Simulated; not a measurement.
**GdSi (FeB type): zero-pressure volume and bulk modulus with revPBE**

One table from this session's results is given with a row withheld; the runs are named, their logs left out.

Computed with an electronic-structure code (DFT revPBE with U = 6 eV on Gd 4f, scalar-relativistic, plane waves, PAW, unless a step's input says otherwise).

6 further runs of the same task are left out: 4 that didn't finish, 2 set aside as unsound or not needed. Runs told in other sessions of the task aren't counted.

## Starting point

The structure is orthorhombic, space group Pnma (No. 62). The conventional cell has a = 7.972 Å, b = 3.868 Å, c = 5.739 Å, α = 90.00°, β = 90.00°, γ = 90.00°. Around Gd (site symmetry m) lie 7 Si at 2.97 to 3.16 Å. Si (site symmetry m) has 2 Si at 2.49 Å and 7 Gd at 2.97 to 3.16 Å in its first shell of neighbours.

Coordinates:

```xyz
8
Lattice="7.9720 0.0000 0.0000 0.0000 3.8680 0.0000 0.0000 0.0000 5.7388" Properties=species:S:1:pos:R:3 pbc="T T T"
Gd    6.5342    0.9670    0.6613
Gd    2.5482    0.9670    2.2081
Gd    1.4378    2.9010    5.0775
Gd    5.4238    2.9010    3.5307
Si   -0.2937    0.9670    3.5931
Si    3.6923    0.9670    5.0151
Si    8.2657    2.9010    2.1457
Si    4.2797    2.9010    0.7237
```

An earlier run on this cell at PBE+U (U_eff = 6 eV on Gd 4f) gave 1.28 GPa at 22.120 Å³/atom (4×6×4 mesh), no gap, spin moments in the atoms' spheres Gd 7.09, -7.09 μB. The large moments point both ways and cancel.

The first run:

Contents of input.yaml:

```yaml
crystal:
  lattice:
    - [7.971985494, 0.0, 0.0]
    - [0.0, 3.8680433882, 0.0]
    - [0.0, 0.0, 5.7388014527]
  atoms:
    - { symbol: Gd, position: [0.8196420705, 0.25, 0.1152352767], spin: 7.8 }
    - { symbol: Gd, position: [0.3196420705, 0.25, 0.3847647233], spin: 7.8 }
    - { symbol: Gd, position: [0.180357506, 0.75, 0.8847642667], spin: -7.8 }
    - { symbol: Gd, position: [0.680357506, 0.75, 0.6152357333], spin: -7.8 }
    - { symbol: Si, position: [-0.0368373158, 0.25, 0.626109976] }
    - { symbol: Si, position: [0.4631626842, 0.25, 0.873890024] }
    - { symbol: Si, position: [1.0368377393, 0.75, 0.373889096] }
    - { symbol: Si, position: [0.5368377393, 0.75, 0.126110904] }
basis:
  ecutwfc: 420
  ecutrho_ratio: 4
kpoints:
  mp_grid: { grid: [4, 6, 4] }
hamiltonian:
  xc: revpbe
  hubbard: { sites: [{ species: Gd, l: f, u_eff: 6.0 }] }
scf:
  occupations: { method: gaussian, width: 0.05 }
  lower_state_search: "off"
output:
  forces: true
  stress: true
  eigenvalues: true
  populations: true
magnetization:
  spin_polarized: true
relax:
  f_tol: 0.02
  max_steps: 40
  cell: { stress_tol: 0.2, fix: [volume] }
checkpoint:
  read: start.run
  write: ck
  compress: false
  write_wavefunctions: false
  write_every: 100000
```

start.run holds the state of a PBE+U run on this cell.

Command:

```sh
$ dft run input.yaml --threads 8 --pin off --max-ram 12288MiB --backend cpu --events-out ev --progress --plain --runs-dir out
```

Among the steps run: At the given cell; Stepping to 22.530 Å³/atom; Stepping to 22.834 Å³/atom; Volume × 0.98 of the new zero; Volume × 1.02 of the new zero; Volume × 0.96 of the new zero; Volume × 1.04 of the new zero.

One of the session's tables, all rows but one given; the rest of the session is left out.

It belongs to the step «Energy and pressure against volume». 

```
volume (Å³/atom)  energy (meV/atom)  pressure (GPa)
          21.921               9.98            3.64
          22.377                  ?               ?
          22.834               0.00            0.00
          23.291               2.26           -1.56
          23.747               8.73           -2.96
```

Q: Estimate the row for volume (Å³/atom) = 22.377 from the others.

Worked estimate for «energy (meV/atom)». A straight line through the neighbours (21.921, 9.98) and (22.834, 0.00) gives 9.98 + (0.00 − 9.98) × (22.377 − 21.921) / (22.834 − 21.921) = 5.00; a parabola fitted to 3 rows on both sides gives 2.58.

The run gave: energy (meV/atom): 2.40; pressure (GPa): 1.72. In «energy (meV/atom)» the line misses by +2.60 and the parabola by +0.18.

Caveats from the session: Warnings in the runs' records: filled band counts differ across k points, saved state not lowest.

Wall times with 8 atoms in the input, where recorded: revPBE+U fixed-volume relaxation (7 runs), 28 to 77 s each; PBE+U fixed-volume relaxation, 3.3 min. They ran on 8 threads of Arm Neoverse V2. The times give a sense of scale, and aren't a controlled comparison. The hosts were shared, so the times are rough. The program was a development build.
